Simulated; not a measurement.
## A series in volume ratio on LaF3

Results calculated with an electronic-structure code, not measured. Plane-wave density functional theory, PAW datasets, Gaussian smearing 0.05 eV: equation of state, the given cell scaled in volume with shape and atoms relaxed at each volume.

The cell before it is scaled or strained (space group P6_3/mmc, No. 194):
```
LaF3
1.0
      4.1980     0.0000     0.0000
     -2.0990     3.6356     0.0000
      0.0000     0.0000     7.3845
La F
2 6
Direct
  0.33330 0.66670 0.25000
  0.66670 0.33330 0.75000
  0.00000 0.00000 0.25000
  0.00000 0.00000 0.75000
  0.33330 0.66670 0.57850
  0.66670 0.33330 0.07850
  0.66670 0.33330 0.42150
  0.33330 0.66670 0.92150
```

Settings of every row: paw set soft_2; functional PBE; spin treatment none; moment partition spheres; spin axis none; wave cutoff 420 eV; k mesh 8x8x4; symmetry use detected.

Atom hubbard u: 0 on all atoms.

| row | volume ratio | V (Å³/atom) | pressure (GPa) | energy above given cell (meV per atom) |
| --- | --- | --- | --- | --- |
| 1 | 0.945 | 13.313 | 6.95 | 15.98 |
| 2 | 0.96 | 13.524 | 4.835 | 8.24 |
| 3 | 0.98 | 13.806 | ? | ? |
| 4 | 1 | 14.088 | 0.016 | 0 |
| 5 | 1.02 | 14.37 | -2 | 1.76 |
| 6 | 1.04 | 14.651 | -3.79 | 6.89 |
| 7 | 1.07 | 15.074 | -6.089 | 20.01 |
| 8 | 1.1 | 15.497 | -7.975 | 38.67 |

Question: what pressure and energy above given cell should row 3 give?

Worked fit of pressure. Take u = (V_r/V)^(2/3) − 1 with V_r = 14.37 Å³ an atom, which is twice the finite (Eulerian) strain; such expansions in the strain, on which the Birch-Murnaghan equation of state is built, carry the rest volume and the bulk modulus. The shown rows have u = 0.05225, 0.04128, 0.0133, 0, -0.01283, -0.03138, -0.04909. Least squares give pressure = −2.0038 + 145.636 × u + 489.98 × u² GPa; a straight line predicts inner rows, each left out in turn, worse (root mean square 0.48 against 0.0068 GPa). The rows lie off it by 0.007, -0.008, -0.004, 0.004, 0.002, 0.002, -0.003 (root mean square 0.0048 GPa). The pressure vanishes at u = 0.0132, or V = 14.09 Å³ an atom, and there the bulk modulus with shape and atoms relaxed is B = −V dP/dV = (2/3)(1 + u) dP/du = 107 GPa. The withheld row has u = 0.02705, so the fit gives −2.0038 + 145.636 × (0.02705) + 489.98 × (0.02705)² = 2.294 GPa.

The calculation gave 2.286 GPa. The fit lies 0.008 GPa (0.054 % of the column's range) above it; its largest miss of a shown row is 0.008 GPa.

Worked fit of energy above given cell. Take u = (V_r/V)^(2/3) − 1 with V_r = 14.37 Å³ an atom, which is twice the finite (Eulerian) strain; such expansions in the strain, on which the Birch-Murnaghan equation of state is built, carry the rest volume and the bulk modulus. The shown rows have u = 0.05225, 0.04128, 0.0133, 0, -0.01283, -0.03138, -0.04909. Least squares give energy above given cell = 1.782 − 269.15 × u + 10083.3 × u² + 5220 × u³ meV per atom; a parabola predicts inner rows, each left out in turn, worse (root mean square 0.17 against 0.026 meV per atom). The rows lie off it by -0.01, 0.02, 0.00, -0.02, 0.01, 0.01, -0.01. Its lowest point lies at u = 0.0132, or V = 14.09 Å³ an atom, and the curvature there gives the bulk modulus with shape and atoms relaxed, B = (4/9)(1 + u)² E″(u)/V = 107 GPa. The withheld row has u = 0.02705, so the fit gives 1.782 − 269.15 × (0.02705) + 10083.3 × (0.02705)² + 5220 × (0.02705)³ = 1.98 meV per atom.

The calculation gave 2 meV per atom. The fit lies 0.02 meV per atom (1 % of the value, 0.052 % of the column's range) below it; its largest miss of a shown row is 0.02 meV per atom.

Wall time of the runs with 8 atoms in the input, where recorded: PBE fixed-volume relaxation (7 runs), 2.6 to 3.2 s each; PBE single point, 9.8 s. They ran on 4 threads of AMD EPYC 9B45 (Zen 5). Launch command: `dft run input.yaml --threads 4 --pin off --max-ram 8192MiB --backend cpu --events-out ev --progress --plain --runs-dir out`. Each time covers all that its run computed. The hosts were shared, and the program was a development build.
